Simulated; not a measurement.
# Two states of MnCl$_{2}$

```
Mn Cl
1.0
     6.02924    0.00000    0.00000
     0.00000    6.02924    0.00000
     0.00000    0.00000    3.96333
Mn Cl
2 4
Direct
  0.00000 0.00000 0.00000
  0.50000 0.50000 0.50000
  0.30400 0.30400 0.00000
  0.69600 0.69600 0.00000
  0.80400 0.19600 0.50000
  0.19600 0.80400 0.50000
```

Level: PBE, with U_eff = 6.99 eV on Mn d (all-electron-ortho-atomic projectors); 420 eV; 4×4×6 Γ-centred mesh; fermi-dirac occupations (width 0.08 eV); the program, fixed geometry.

State A: Mn1 up, Mn2 up (collinear spin). State B: Mn1 up, Mn2 down (collinear spin).

Which state is lower, and how do they differ?

State B is lower by 2.0 meV an atom at zero smearing.

```
state  free energy (meV/atom)  largest moment in a small sphere (μB)  net moment (μB/cell)  gap on mesh (eV)  pressure (GPa)  largest force (eV/Å)
    A                     2.0                                   4.60                 10.00              3.24             0.8                  0.01
    B                     0.0                                   4.59                  0.00              3.95             0.6                  0.01
```

Origin: a known structure type with other elements, at an estimated volume, so it need not be a known compound.

Time and hardware: of two timed runs behind this (inputs of 6 atoms), the shorter took 38 s of wall time and the longer 52 s, on one thread (processor not recorded). Launch command: `dft run input.yaml --threads 1 --pin off --max-ram 2560MiB --backend cpu --events-out ev --progress --plain --runs-dir out`. The program was a development build.
